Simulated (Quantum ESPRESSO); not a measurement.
# SiSe (P1) in Quantum ESPRESSO: convergence with k mesh

Aim: find how far k mesh must go before the results for SiSe settle, at PBE. This setting moves, with any that are tied to it; all else stays.

Everything below comes from runs of Quantum ESPRESSO 7.5. Logs are shortened: lines on timing, memory, paths and dates and some standing lists are left out, and cuts for length are marked.

## (1) The cell of the first run

The typed cell holds 2 atoms: a = 3.595 Å, b = 3.595 Å, c = 3.599 Å, α = 90.00°, β = 90.00°, γ = 120.00°.

The cell was built by a generator and needn't be a form met in nature.

The cell isn't the ideal one: atoms moved at random, drawn with an rms of 0.15 Å.

## (2) With k mesh 1 × 1 × 1

pw.in

```
&CONTROL
  calculation = 'scf'
  prefix = 'pwscf'
  outdir = './tmp'
  pseudo_dir = './pseudo'
  tprnfor = .true.
  tstress = .true.
  disk_io = 'nowf'
/
&SYSTEM
  ibrav = 0
  nat = 2
  ntyp = 2
  ecutwfc = 104
  nbnd = 21
  occupations = 'smearing'
  smearing = 'fd'
  degauss = 0.00999582
/
&ELECTRONS
  conv_thr = 4d-10
  electron_maxstep = 120
  mixing_beta = 0.5
/
ATOMIC_SPECIES
Si    28.0850 Si.upf
Se    78.9710 Se.upf
CELL_PARAMETERS angstrom
   3.5952000000    0.0000000000    0.0000000000
  -1.7976000000    3.1135300000    0.0000000000
   0.0000000000    0.0000000000    3.5987300000
ATOMIC_POSITIONS crystal
Si     0.7044770000    0.3382670000    0.5020380000
Se    -0.0330390000    0.0341810000    0.0304420000
K_POINTS automatic
1 1 1 0 0 0
```

Potentials or basis: PseudoDojo 0.4 SR PBE stringent.

Command:

```bash
$ OMP_NUM_THREADS=1 pw.x -in pw.in > pw.out
```

Wall time 2.4 s (1 thread of Arm Neoverse V1, shared host); peak memory 0.06 GiB.

What came out:

```
Free energy            : -9311.8258 eV
Pressure               : 55.3 GPa
Largest force          : 1.659 eV/Å
Band gap on the k mesh : 2.37 eV, direct
```

## (3) With k mesh 2 × 2 × 2

pw.in, as its differences from that of step 2:

```diff
@@ -35,2 +35,2 @@
 K_POINTS automatic
-1 1 1 0 0 0
+2 2 2 0 0 0
```

Potentials or basis: PseudoDojo 0.4 SR PBE stringent.

Command:

```bash
$ OMP_NUM_THREADS=1 pw.x -in pw.in > pw.out
```

Wall time 13 s (1 thread of Arm Neoverse V1, shared host); peak memory 0.07 GiB.

Results:

```yaml
Free_energy: -9318.1491 eV
Pressure: 9.2 GPa
Largest_force: 0.368 eV/Å
Band_gap_on_the_k_mesh: none (metal or under the smearing width)
```

## (4) With k mesh 3 × 3 × 2

pw.in, as its differences from that of step 3:

```diff
@@ -35,2 +35,2 @@
 K_POINTS automatic
-2 2 2 0 0 0
+3 3 2 0 0 0
```

Command:

```bash
$ OMP_NUM_THREADS=1 pw.x -in pw.in > pw.out
```

It took 14 s on 1 thread of Arm Neoverse V1, shared host; peak memory 0.08 GiB.

Results:

| Quantity | Value |
| --- | --- |
| Free energy | -9319.2177 eV |
| Pressure | 2.2 GPa |
| Largest force | 0.269 eV/Å |
| Band gap on the k mesh | none (metal or under the smearing width) |

## (5) With k mesh 4 × 4 × 3

pw.in, as its differences from that of step 4:

```diff
@@ -35,2 +35,2 @@
 K_POINTS automatic
-3 3 2 0 0 0
+4 4 3 0 0 0
```

Command:

```bash
$ OMP_NUM_THREADS=1 pw.x -in pw.in > pw.out
```

Wall time 35 s (1 thread of Arm Neoverse V1, shared host); peak memory 0.1 GiB.

Results:

- Free energy: -9319.1738 eV
- Pressure: 2.7 GPa
- Largest force: 0.449 eV/Å
- Band gap on the k mesh: none (metal or under the smearing width)

## (6) With k mesh 4 × 4 × 4

pw.in, as its differences from that of step 5:

```diff
@@ -35,2 +35,2 @@
 K_POINTS automatic
-4 4 3 0 0 0
+4 4 4 0 0 0
```

Potentials or basis: PseudoDojo 0.4 SR PBE stringent.

Command:

```bash
$ OMP_NUM_THREADS=1 pw.x -in pw.in > pw.out
```

It took 48 s on 1 thread of Arm Neoverse V1, shared host; peak memory 0.11 GiB.

It converged, with:

* Free energy: -9319.2415 eV
* Pressure: 2.0 GPa
* Largest force: 0.405 eV/Å
* Band gap on the k mesh: none (metal or under the smearing width)

## (7) With k mesh 5 × 5 × 4

pw.in, as its differences from that of step 6:

```diff
@@ -35,2 +35,2 @@
 K_POINTS automatic
-4 4 4 0 0 0
+5 5 4 0 0 0
```

Command:

```bash
$ OMP_NUM_THREADS=1 pw.x -in pw.in > pw.out
```

It took 67 s on 1 thread of Arm Neoverse V1, shared host; peak memory 0.14 GiB.

It converged, with:

- Free energy: -9319.2763 eV
- Pressure: 1.3 GPa
- Largest force: 0.408 eV/Å
- Band gap on the k mesh: none (metal or under the smearing width)

## (8) With k mesh 6 × 6 × 5

pw.in, as its differences from that of step 7:

```diff
@@ -35,2 +35,2 @@
 K_POINTS automatic
-5 5 4 0 0 0
+6 6 5 0 0 0
```

Command:

```bash
$ OMP_NUM_THREADS=1 pw.x -in pw.in > pw.out
```

It took 2 min on 1 thread of Arm Neoverse V1, shared host; peak memory 0.2 GiB.

The run converged. Its results:

| Property | Result |
| --- | --- |
| Free energy | -9319.2066 eV |
| Pressure | 1.6 GPa |
| Largest force | 0.362 eV/Å |
| Band gap on the k mesh | none (metal or under the smearing width) |

## (9) With k mesh 7 × 7 × 6

pw.in, as its differences from that of step 8:

```diff
@@ -35,2 +35,2 @@
 K_POINTS automatic
-6 6 5 0 0 0
+7 7 6 0 0 0
```

Potentials or basis: PseudoDojo 0.4 SR PBE stringent.

Command:

```bash
$ OMP_NUM_THREADS=1 pw.x -in pw.in > pw.out
```

Wall time 3.3 min (1 thread of Arm Neoverse V1, shared host); peak memory 0.29 GiB.

The run converged. Its results:

- Free energy: -9319.1953 eV
- Pressure: 1.9 GPa
- Largest force: 0.437 eV/Å
- Band gap on the k mesh: none (metal or under the smearing width)

## (10) With k mesh 8 × 8 × 7

pw.in, as its differences from that of step 9:

```diff
@@ -35,2 +35,2 @@
 K_POINTS automatic
-7 7 6 0 0 0
+8 8 7 0 0 0
```

Potentials or basis: PseudoDojo 0.4 SR PBE stringent.

Command:

```bash
$ OMP_NUM_THREADS=1 pw.x -in pw.in > pw.out
```

pw.out:

```text
This program is part of the open-source Quantum ESPRESSO suite
     for quantum simulation of materials; please cite
[... 6 lines left out ...]
     --------------------
     sticks:   dense  smooth     PW     G-vecs:    dense   smooth      PW
     Sum        1333    1333    379                39045    39045    6017

     Using Slab Decomposition

     bravais-lattice index     =            0
     lattice parameter (alat)  =       6.7939  a.u.
     unit-cell volume          =     271.8454 (a.u.)^3
     number of atoms/cell      =            2
     number of atomic types    =            2
     number of electrons       =        28.00
     number of Kohn-Sham states=           21
     kinetic-energy cutoff     =     104.0000  Ry
     charge density cutoff     =     416.0000  Ry
     scf convergence threshold =      4.0E-10
     mixing beta               =       0.5000
     number of iterations used =            8  plain     mixing
     Exchange-correlation= PBE
                           (   1   4   3   4   0   0   0)

     celldm(1)=   6.793943  celldm(2)=   0.000000  celldm(3)=   0.000000
     celldm(4)=   0.000000  celldm(5)=   0.000000  celldm(6)=   0.000000

     crystal axes: (cart. coord. in units of alat)
               a(1) = (   1.000000   0.000000   0.000000 )
               a(2) = (  -0.500000   0.866024   0.000000 )
               a(3) = (   0.000000   0.000000   1.000982 )

     reciprocal axes: (cart. coord. in units 2 pi/alat)
               b(1) = (  1.000000  0.577351 -0.000000 )
               b(2) = (  0.000000  1.154702  0.000000 )
               b(3) = (  0.000000 -0.000000  0.999019 )

     PseudoPot. # 1 for Si read from file:
     Si.upf
     Pseudo is Norm-conserving + core correction, Zval =  4.0
     Generated using ONCVPSP code by D. R. Hamann
     Using radial grid of 1510 points,  6 beta functions with:
                l(1) =   0
                l(2) =   0
                l(3) =   1
                l(4) =   1
                l(5) =   2
                l(6) =   2

     PseudoPot. # 2 for Se read from file:
     Se.upf
     Pseudo is Norm-conserving + core correction, Zval = 24.0
     Generated using ONCVPSP code by D. R. Hamann
     Using radial grid of 1214 points,  6 beta functions with:
                l(1) =   0
                l(2) =   0
                l(3) =   1
                l(4) =   1
                l(5) =   2
                l(6) =   2

     atomic species   valence    mass     pseudopotential
     Si                4.00    28.08500     Si( 1.00)
     Se               24.00    78.97100     Se( 1.00)

     No symmetry found

   Cartesian axes

     site n.     atom                  positions (alat units)
         1        Si     tau(   1) = (   0.5353435   0.2929474   0.5025309  )
         2        Se     tau(   2) = (  -0.0501295   0.0296016   0.0304719  )

     number of k points=   226  Fermi-Dirac smearing, width (Ry)=  0.0100

     Number of k-points >= 100: set verbosity='high' to print them.

     Dense  grid:    39045 G-vectors     FFT dimensions: (  45,  45,  45)

     Check: negative core charge=   -0.000020

     Initial potential from superposition of free atoms

     starting charge      27.9993, renormalised to      28.0000
     Starting wfcs are   17 randomized atomic wfcs +    4 random wfcs

     Self-consistent Calculation

     iteration #  1     ecut=   104.00 Ry     beta= 0.50
     Davidson diagonalization with overlap
     ethr =  1.00E-02,  avg # of iterations =  5.6

     Threshold (ethr) on eigenvalues was too large:
     Diagonalizing with lowered threshold

     Davidson diagonalization with overlap
     ethr =  5.01E-05,  avg # of iterations =  4.7

     total energy              =    -684.94541127 Ry
     estimated scf accuracy    <       0.01410036 Ry

     iteration #  2     ecut=   104.00 Ry     beta= 0.50
     Davidson diagonalization with overlap
     ethr =  5.04E-05,  avg # of iterations =  2.0

     total energy              =    -684.94735457 Ry
     estimated scf accuracy    <       0.00224289 Ry

     iteration #  3     ecut=   104.00 Ry     beta= 0.50
     Davidson diagonalization with overlap
     ethr =  8.01E-06,  avg # of iterations =  1.9

     total energy              =    -684.94762138 Ry
     estimated scf accuracy    <       0.00043772 Ry

     iteration #  4     ecut=   104.00 Ry     beta= 0.50
     Davidson diagonalization with overlap
     ethr =  1.56E-06,  avg # of iterations =  2.5

     total energy              =    -684.94764542 Ry
     estimated scf accuracy    <       0.00001045 Ry

     iteration #  5     ecut=   104.00 Ry     beta= 0.50
     Davidson diagonalization with overlap
     ethr =  3.73E-08,  avg # of iterations =  2.1

     total energy              =    -684.94764646 Ry
     estimated scf accuracy    <       0.00000048 Ry

     iteration #  6     ecut=   104.00 Ry     beta= 0.50
     Davidson diagonalization with overlap
     ethr =  1.72E-09,  avg # of iterations =  2.3

     total energy              =    -684.94764652 Ry
     estimated scf accuracy    <       0.00000003 Ry

     iteration #  7     ecut=   104.00 Ry     beta= 0.50
     Davidson diagonalization with overlap
     ethr =  1.05E-10,  avg # of iterations =  2.2

     total energy              =    -684.94764653 Ry
     estimated scf accuracy    <          2.0E-09 Ry

     iteration #  8     ecut=   104.00 Ry     beta= 0.50
     Davidson diagonalization with overlap
     ethr =  7.13E-12,  avg # of iterations =  2.2

     End of self-consistent calculation

     Number of k-points >= 100: set verbosity='high' to print the bands.

     the Fermi energy is     9.9870 ev

!    total energy              =    -684.94764653 Ry
     estimated scf accuracy    <          1.2E-10 Ry
     smearing contrib. (-TS)   =      -0.00386073 Ry
     internal energy E=F+TS    =    -684.94378580 Ry

     The total energy is F=E-TS. E is the sum of the following terms:
     one-electron contribution =    -640.22005570 Ry
     hartree contribution      =     297.68288744 Ry
     xc contribution           =     -60.70094160 Ry
     ewald contribution        =    -281.70567594 Ry

     convergence has been achieved in   8 iterations

     Forces acting on atoms (cartesian axes, Ry/au):

     atom    1 type  1   force =    -0.01431983    0.00421920   -0.00375387
     atom    2 type  2   force =     0.01431983   -0.00421920    0.00375387

     Total force =     0.021769     Total SCF correction =     0.000024

     Computing stress (Cartesian axis) and pressure

          total   stress  (Ry/bohr**3)                   (kbar)     P=       23.42
   0.00014627  -0.00004641  -0.00014479           21.52       -6.83      -21.30
  -0.00004641   0.00013594   0.00007616           -6.83       20.00       11.20
  -0.00014479   0.00007616   0.00019541          -21.30       11.20       28.75

=------------------------------------------------------------------------------=
   JOB DONE.
=------------------------------------------------------------------------------=
```

It took 5 min on 1 thread of Arm Neoverse V1, shared host; peak memory 0.41 GiB.

What came out:

```yaml
Free_energy: -9319.1875 eV
Pressure: 2.3 GPa
Largest_force: 0.396 eV/Å
Band_gap_on_the_k_mesh: none (metal or under the smearing width)
```

## (11) Summary

```csv
k mesh,"energy less the tightest run, at zero smearing (meV/atom)",pressure (GPa),largest force (eV/Å),gap on the mesh (eV),SCF cycles,CPU time (s),peak memory (GiB)
1 × 1 × 1,3667.94,55.27,1.659,2.366,9,2.4,0.06
2 × 2 × 2,521.55,9.17,0.368,0.000,9,13,0.07
3 × 3 × 2,-15.96,2.16,0.269,0.000,8,14,0.08
4 × 4 × 3,9.45,2.70,0.449,0.000,8,35,0.1
4 × 4 × 4,-25.19,2.01,0.405,0.000,8,48,0.11
5 × 5 × 4,-45.34,1.34,0.408,0.000,8,67,0.14
6 × 6 × 5,-8.33,1.63,0.362,0.000,8,120,0.2
7 × 7 × 6,-4.68,1.87,0.437,0.000,8,200,0.29
8 × 8 × 7,0.00,2.34,0.396,0.000,8,300,0.41
```

Against the tightest run, the gap on the mesh stays within 0.01 eV from 2 × 2 × 2 on. Not settled before the last step: the energy (to 1 meV/atom), the pressure (to 0.1 GPa), the largest force (to 0.005 eV/Å). Meshes of other sizes hit other points, so gaps and Fermi surfaces needn't settle smoothly. The tightest run that finished is the yardstick and may itself not be fully converged.
